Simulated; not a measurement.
Method: PBE+U (U_eff = 6 eV on X's open shell), scalar-relativistic; collinear spin; PAW, 420 eV, Γ-centred 6×6×6 mesh, 0.05 eV Gaussian smearing. The datasets are the program's generated set soft_2.

A crystal of composition KXSe2, relaxed at this level of theory, gives this pattern between 10° and 80°.

Cu Kα1 powder pattern (kinematic, no thermal factors).
```tsv
2θ (°)	relative intensity
11.51	54
23.13	2
24.40	12
25.31	2
28.69	100
31.01	1
36.53	19
39.64	35
42.37	36
44.05	13
46.40	2
47.27	5
48.82	1
49.50	2
50.00	11
51.98	19
57.16	5
59.42	10
60.16	3
61.62	2
65.34	11
67.16	2
67.57	5
69.22	15
70.04	3
73.68	5
75.67	10
76.33	8
77.51	6
78.69	3
```

Which lattice and cell does the pattern come from?

Trigonal, space group R-3m (No. 166), a = 4.263 Å, b = 4.263 Å, c = 23.054 Å, α = 90.00°, β = 90.00°, γ = 120.00°. The line positions fix the lattice at most, not the space group, and lines under 1 % of the strongest aren't listed; this is the group of the computed cell.

The calculation on KXSe2, where X is one element, gave:

```yaml
Band_gap: 1.67 eV
Smallest_direct_gap: 2.42 eV (over both spins)
Magnetic_state: ferromagnetic
Site_spin_moments: X 7.01 μB
Spin_moment_of_the_cell: 7.00 μB
Bader_charges: K 0.79; X 1.81; Se -1.30 e
f_electrons_orthogonalised_atomic_orbitals: X 7.04
Bulk_modulus_Birch–Murnaghan: 35 GPa
Pressure_derivative_B0′: 4.6
```

Sites: K on 3b, X on 3a, Se on 6c.

Which element is X?
A. Gd
B. Tb
C. Sm
D. Dy

A. X is Gd, so the compound is KGdSe2.

The cell came from substitution into a structure type; whether the compound takes it is for experiment to say.

These numbers lack spin–orbit coupling. The run wasn't fully tested for a lower electronic state. Site moments are of spin, integrated over atomic spheres.

Time and hardware: 8 of the runs behind this (inputs of 4 atoms) needed 48 to 60 s of wall time each (median 56 s), on 2 threads of Arm Neoverse V2. Launch command: `dft run input.yaml --threads 2 --pin off --max-ram 2662MiB --backend cpu --events-out ev --progress --plain --runs-dir out`. The hosts were shared with other jobs. The program was a development build.
